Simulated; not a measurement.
Cu Kα1 powder pattern (kinematic, no thermal factors).
```tsv
2θ (°)	relative intensity
19.09	2
21.02	28
26.06	51
26.85	100
27.08	24
27.80	2
34.57	6
37.94	13
38.73	18
39.20	4
39.23	2
43.11	11
44.43	1
46.46	2
47.28	6
47.71	25
47.90	2
48.32	6
51.68	6
52.88	3
55.34	3
55.84	2
61.97	3
61.99	6
62.63	2
63.11	3
63.58	1
66.41	6
68.90	5
70.36	1
71.13	2
76.12	1
76.45	2
76.53	4
77.68	2
81.89	2
81.95	1
83.10	2
83.39	1
85.86	1
88.22	3
88.30	2
88.94	1
89.24	2
```

The pattern is computed from a structure relaxed with the program, DFT PBE, scalar-relativistic, plane waves, PAW. No spin polarisation. Its elements are B, H, Li.

Problem. Give the structure.

Solution. LiBH4.
Space group Aea2 (No. 41). a = 9.291 Å, b = 6.833 Å, c = 6.580 Å, α = 90.00°, β = 90.00°, γ = 90.00°
```json
{"atom": "Li", "site": "8b", "symmetry": "1", "x": "0.3828", "y": "0.6853", "z": "0.6010"}
{"atom": "B", "site": "8b", "symmetry": "1", "x": "0.3816", "y": "0.2958", "z": "0.4306"}
{"atom": "H", "site": "8b", "symmetry": "1", "x": "0.3842", "y": "0.3820", "z": "0.5937"}
{"atom": "H", "site": "8b", "symmetry": "1", "x": "0.3709", "y": "0.9111", "z": "0.7894"}
{"atom": "H", "site": "8b", "symmetry": "1", "x": "0.2181", "y": "0.6786", "z": "0.4258"}
{"atom": "H", "site": "8b", "symmetry": "1", "x": "0.5088", "y": "0.8030", "z": "0.4087"}
```

A pattern alone doesn't exclude other cells with like lines; this is the one computed.

It was reached by relaxing an invented guess, and it needn't be the stable form of this composition.

Wall-clock times with 24 atoms in the input, where recorded: PBE single point, 5.2 min; PBE cell relaxation, 5.6 min. They ran on one thread of Arm Neoverse V2. Launch command: `dft run input.yaml --threads 1 --pin off --max-ram 2560MiB --backend cpu --events-out ev --progress --plain --runs-dir out`. Each time covers all that its run computed. The hosts were shared, so the times are rough. The program was a development build.
